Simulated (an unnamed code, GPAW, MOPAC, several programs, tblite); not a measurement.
# What each method gives for HgF2 (2H monolayer)

HgF2 (2H monolayer), relaxed with r2SCAN in the unnamed code, was computed with several methods. In-plane lattice: a = 3.373 Å, b = 3.373 Å, γ = 120.0°; thickness between the outer nuclei 2.57 Å. Hg is surrounded by 6 F at 2.33 Å; F is surrounded by 3 Hg at 2.33 Å. (Calculated; spin-unpolarised; the phase may be known or hypothetical.)

```yaml
crystal:
  lattice:
    - [3.37341, 0.00000, 0.00000]
    - [-1.68670, 2.92146, 0.00000]
    - [0.00000, 0.00000, 28.34243]
  atoms:
    - { symbol: Hg, position: [0.33333, 0.66667, 0.31755] }
    - { symbol: F, position: [0.66667, 0.33333, 0.36291] }
    - { symbol: F, position: [0.66667, 0.33333, 0.27218] }
```
Periodic in the plane only; c spans the vacuum.

Gaps and times are for a single point on this cell. Times are rough, from shared hosts (Arm Neoverse V1), and each method has its own mesh and cell size. PM6 (MOPAC), PM7 (MOPAC), GFN1-xTB (tblite), GFN2-xTB (tblite) treat a cluster of cells at its zone centre, which samples few k points: where these miss a band edge, the gap comes out too large for that reason alone. Gaps from k meshes are read at a limited set of points (mesh, symmetry points, PBE's band edges), so each method's own least gap may be somewhat smaller. xTB and the PM methods were fitted mostly to molecules, and can miss a solid's gap by electronvolts. Minimal bases can be far off for gaps. GLLB-SC's gap includes the derivative discontinuity. d marks a direct gap, i an indirect one (no mark: not told apart), a dash a value that wasn't computed or didn't pass its checks.

```tsv
method	kind	gap (eV)	atoms computed	processor time
PM7 (MOPAC)	semi-empirical	8.57	27	-
PM6 (MOPAC)	semi-empirical	8.08	27	-
GFN1-xTB (tblite)	tight binding	1.61	27	-
GFN2-xTB (tblite)	tight binding	2.91	27	-
light PBE (260 eV and a coarse mesh)	light plane-wave	1.50 i	3	3.4 s
PBE/single zeta (GPAW)	small basis	1.32 i	3	-
PBE	semilocal	1.43 i	3	13 s
r2SCAN	semilocal	1.82 i	3	33 s
GLLB-SC (GPAW)	model potential	3.40	3	-
```

Against r2SCAN (1.82 eV) and with closed or daggered gaps left aside, the nearest gap at the points sampled is that of GFN1-xTB (tblite) (-0.21 eV) and the farthest that of PM7 (MOPAC) (+6.75 eV). r2SCAN is only a yardstick of convenience: semilocal gaps usually lie below measured ones, which GLLB-SC and hybrids aim to mend.

Spin-orbit coupling is left out; in compounds of Pb, Bi, Tl or Hg it can lower a gap by up to about 1 eV, split its edges or invert the bands.
